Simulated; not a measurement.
input.yaml

```yaml
crystal:
  lattice:
    - [5.5012538984, 0.0, 0.0]
    - [-2.7506269492, 4.7642256287, 0.0]
    - [0.0, 0.0, 3.3423250342]
  atoms:
    - { symbol: Pb, position: [0.0, 1.0, 0.0] }
    - { symbol: Pb, position: [0.3333333333, 0.6666666667, 0.5] }
    - { symbol: Pb, position: [0.6666666667, 0.3333333333, 0.5] }
hamiltonian:
  xc: lda
  pseudopotentials:
    kind: paw
    paw:
      Pb: "pseudopotentials/Pb.paw"
basis:
  ecutwfc: 420
  fft_grid_basis: typed
kpoints:
  mp_grid: { grid: [9, 9, 12], shift: [0, 0, 0] }
magnetization:
  spin_polarized: false
scf:
  occupations: { method: fermi_dirac, width: 0.1 }
output:
  write_density: true
  write_potential: true
  elf: true
  volumetric_format: npy
```

Terminal output

```
Warning: the record states the generating functional pbe (its physics header spells it `PBE`), which answers neither for hamiltonian.xc's functional nor for the lda family's — results may be inconsistent (PPs are generated against a specific XC)
Engine: dft, aarch64-unknown-linux-gnu
Pseudopotentials: kind: paw
Pseudopotential: Pb, paw, valence charge 14, recommended cutoff 420 eV (normal) 
Functional definition: SPW92
  exchange = slater_x
  correlation = pw_c
Crystal: 3 atoms, lattice volume = 87.600 Å³
Basis set: ecut = 420 eV, 1709 PW (Γ)
Bands: 26, of which v1, the nominal top of the filled ones, is band 21 counted from 1 (20 counted from 0)
Symmetry: 24 space group operations
Space group: P6/mmm (ITA 191), of the structure as read, at distance tolerance 4.4e-5 Å
k-points: 84 of 972
Non-local potential: Pb, projectors of the file, l = 0: 2, l = 1: 2, l = 2: 2, l = 3: 2
PAW form: soft (Blöchl's): semilocal exchange-correlation on the pseudo side does not see the compensation charge
PAW frozen core: Pb, regenerated for the run's functional, and the local potential with it (the file was generated under x = pbe(κ = 0.804, μ = 0.2195149727645171), c = pbe(β = 0.06672455060314922))
PAW one-centre angular grid: Pb, 590 points (default); XC on 64 Gauss nodes
Initial density: superposition of atomic densities (neutral atoms: chi_scale 0, normalization atom), corrected by the library's trained network
Initial wavefunctions: pseudopotential atomic-orbital guess
Functional: x = slater, c = lda
SCF iter   1: F=—  HF=-34806.950714 eV  |F-HF|=—  |Δ(HF+E_count)|=         —  Δρ=4.93e-3  dr2=1.37e-2  ethr=1.77e-3  ⟨swp⟩=7.5  Hψ=11117  notcnv=0
SCF iter   2: F=—  HF=-34806.945666 eV  |F-HF|=—  |Δ(HF+E_count)|=   5.05e-3  Δρ=2.62e-3  dr2=4.11e-3  ethr=3.26e-5  ⟨swp⟩=2.2  Hψ=4095  notcnv=0
SCF iter   3: F=—  HF=-34806.944258 eV  |F-HF|=—  |Δ(HF+E_count)|=   1.41e-3  Δρ=3.44e-4  dr2=1.40e-4  ethr=9.77e-6  ⟨swp⟩=2.0  Hψ=3580  notcnv=0
SCF iter   4: F=—  HF=-34806.944257 eV  |F-HF|=—  |Δ(HF+E_count)|=   1.29e-6  Δρ=2.16e-4  dr2=2.82e-5  ethr=3.32e-7  ⟨swp⟩=2.0  Hψ=3950  notcnv=0
SCF iter   5: F=—  HF=-34806.944247 eV  |F-HF|=—  |Δ(HF+E_count)|=   1.02e-5  Δρ=2.89e-5  dr2=1.35e-6  ethr=6.72e-8  ⟨swp⟩=2.0  Hψ=3709  notcnv=0
SCF iter   6: F=—  HF=-34806.944246 eV  |F-HF|=—  |Δ(HF+E_count)|=   2.42e-7  Δρ=1.19e-5  dr2=1.93e-7  ethr=3.22e-9  ⟨swp⟩=2.2  Hψ=2680  notcnv=0
SCF iter   7: F=-34806.944246 eV  HF=-34806.944246 eV  |F-HF|=2.02e-9  |Δ(HF+E_count)|=   5.75e-8  Δρ=1.97e-6  dr2=3.63e-9  ethr=2.38e-10  ⟨swp⟩=4.9  Hψ=6705  notcnv=0
SCF 1 converged in 7 iterations: F = -34806.944246 eV  dr2 = 3.63e-9
SCF converged after 7 iterations
Free energy (F): -34806.944246 eV
Harris-Foulkes:  -34806.944246 eV  (|F-HF|=2.02e-9)
Internal energy: -34806.891708 eV  (E = F + TS)
E sigma→0 (E₀):  -34806.917977 eV
Entropy (-TS):   -0.052539 eV (-17.513 meV/atom)
Fermi energy:    11.156389 eV
--- Per-component energies (eV) ---
  E_band       = -101.546947
  E_kinetic    = 871.185446
  E_local      = -2994.611565  (includes V_loc(G=0)·N_el)
  E_nonlocal   = 1061.070469
  E_hartree    = 1187.019861
  E_xc         = -658.631096
  E_vxc        = -402.183009  (∫ρ·V_xc dr)
  E_paw        = -30308.300426  (= ΣΔE_a)
  E_vpaw       = -1011.048864  (= ΣTr[D̂ρ^β])
  E_aug_tail   = 0.000140  (compensation charges beyond the density's cutoff)
  E_ewald      = -3964.391396
  E_core_change = -0.233141  (= ΣΔE_core)
  E_smearing   = -0.052539  (= −TS)
  E_closure    = 0.000000  (closes the sum)
  Σ components = -34806.944246   (vs F -34806.944246, Δ=0.00e0)
--- Band table (eV; the first three rows and the last of 84) ---
  k-point 0: bands = ["-6.0972", "-5.9620", "-5.8732", "-5.8732", "-5.8023", "-5.8023", "-5.7913", "-5.7913", "-5.7852", "-5.6647", "-5.6647", "-5.6415", "-5.6415", "-5.5124", "-5.5124", "-0.9236", "3.6136", "4.0677", "8.9112", "8.9112", "9.0234", "9.0234", "14.0972", "18.2843", "19.1114", "19.1114"]
  k-point 1: bands = ["-6.0708", "-5.9403", "-5.8787", "-5.8787", "-5.8198", "-5.8198", "-5.7928", "-5.7928", "-5.7578", "-5.6658", "-5.6658", "-5.6332", "-5.6332", "-5.5201", "-5.5201", "-0.8259", "3.6634", "4.1488", "9.0013", "9.0013", "9.1336", "9.1336", "13.1444", "18.0366", "18.2153", "18.9161"]
  k-point 2: bands = ["-5.9981", "-5.8968", "-5.8968", "-5.8818", "-5.8611", "-5.8611", "-5.7944", "-5.7944", "-5.6825", "-5.6681", "-5.6681", "-5.6191", "-5.6191", "-5.5384", "-5.5384", "-0.5323", "3.7962", "4.3914", "9.2619", "9.2619", "9.4596", "9.4596", "11.4827", "16.0530", "16.2942", "18.1259"]
  k-point 83: bands = ["-5.9477", "-5.9477", "-5.9402", "-5.8995", "-5.8720", "-5.8720", "-5.7787", "-5.7787", "-5.7185", "-5.7185", "-5.6367", "-5.6301", "-5.4441", "-5.4164", "-5.4164", "3.5546", "3.5546", "3.7259", "7.1329", "8.0367", "8.0367", "12.6917", "13.3958", "13.3958", "13.9373", "13.9373"]
```

Command:

```sh
dft run input.yaml --threads 2 --pin off --max-ram 5120MiB --backend cpu --events-out ev --progress --plain --runs-dir out
```

On 2 threads of Arm Neoverse V2 (shared host) this took about 4.5 s of wall time and 8.8 s of CPU time, with 0.42 GiB at the peak.
